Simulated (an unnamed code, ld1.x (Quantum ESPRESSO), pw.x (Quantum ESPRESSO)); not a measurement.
lithium: does the ultrasoft potential hold in the solid?

```json
{
  "Element": "lithium (Li)",
  "Generator": "ld1.x (Quantum ESPRESSO) 7.5",
  "Type": "ultrasoft",
  "Functional": "LDA (PW92)",
  "Relativity": "scalar-relativistic",
  "Frozen core": "none",
  "Valence charge": "3",
  "Reference configuration": "1s2 2s1 2p0",
  "Partial waves": "1s (bound): rcut 0.95, rcutus 1.20 bohr; 2s (bound): rcut 0.95, rcutus 1.20 bohr; 2p (bound, empty): rcut 3.25, rcutus 4.35 bohr; 2p channel at 0.8 Ry: rcut 3.25, rcutus 4.35 bohr; 3d channel at 0.45 Ry: rcut 3.60, rcutus 4.55 bohr; 3d channel at 1.5 Ry: rcut 3.60, rcutus 4.55 bohr",
  "Local potential": "all-electron potential smoothed inside 4.25 bohr (lloc = -1)",
  "Core correction": "none",
  "Augmentation charge": "PSQ, inside the norm-conserving radii"
}
```

Atomic tests: cutoffs needed: 50 Ry and 70 Ry (the cutoffs (Ry, on a coarse ladder) from which the occupation-weighted sum of valence levels, in a spherical-Bessel basis at the reference potential, stays within 10 and 1 mRy of its value at 400 Ry); ghost test: no extra level below or beside the all-electron valence levels (s, p, d, f tested) (spherical-Bessel basis up to 400 Ry, 20 bohr box); configuration tests: test run stopped at test 5 of 6 (negative rho), 3 before it not solved.

Crystal test: diamond Li in pw.x 7.5, no spin, 8³ k-points, Fermi–Dirac smearing 0.01 Ry, cutoffs 85/680 Ry. The reference is all-electron LAPW (unnamed code) with the same functional, mesh and smearing; V0 and B0 come from Birch–Murnaghan fits to the pressures at five volumes. Errors are pseudo minus all-electron; Δ is the rms difference of the E(V) curves that follow from these fits, minima aligned, over ±6 % about the mean V0. Mesh and smearing are coarse, so the numbers serve the comparison and aren't converged zero-temperature values; the lattice is a test structure that the element need not adopt.

```json
{"V (Å³/atom)": "22.439", "P all-electron (GPa)": "0.31", "P pseudo (GPa)": "8.62"}
{"V (Å³/atom)": "23.029", "P all-electron (GPa)": "0.14", "P pseudo (GPa)": "7.35"}
{"V (Å³/atom)": "23.620", "P all-electron (GPa)": "-0.01", "P pseudo (GPa)": "6.26"}
{"V (Å³/atom)": "24.210", "P all-electron (GPa)": "-0.15", "P pseudo (GPa)": "5.34"}
{"V (Å³/atom)": "24.801", "P all-electron (GPa)": "-0.27", "P pseudo (GPa)": "4.55"}
```

All-electron: a0 = 5.734 Å (V0 = 23.57 Å³/atom), B0 = 5.8 GPa.

Pseudopotential: mean pressure error (GPa): +6.42. The pressure does not cross zero within the volumes sampled, so no fit is given. The largest radius (4.55 bohr) exceeds half the bond length (2.35 bohr), so the spheres overlap, which is one possible source of error among others. This is a poor potential for the solid. Atomic configuration tests: test run stopped at test 5 of 6 (negative rho), 3 before it not solved.

Task: At the middle volume, how do free energy and pressure move when the wave cutoff is lowered (ecutrho held at 680 Ry)?

Result:

| cutoff (Ry) | shift of F (meV/atom) | shift of P (GPa) |
| --- | --- | --- |
| 38 | +315.6 | -5.69 |
| 51 | +67.0 | -2.08 |
| 68 | +3.6 | -0.24 |

The run at the middle volume (29 k-points, 5 iterations) took about 23 s on one core of a shared host (Neoverse-V1, 32 threads, 247 GiB, load 18).
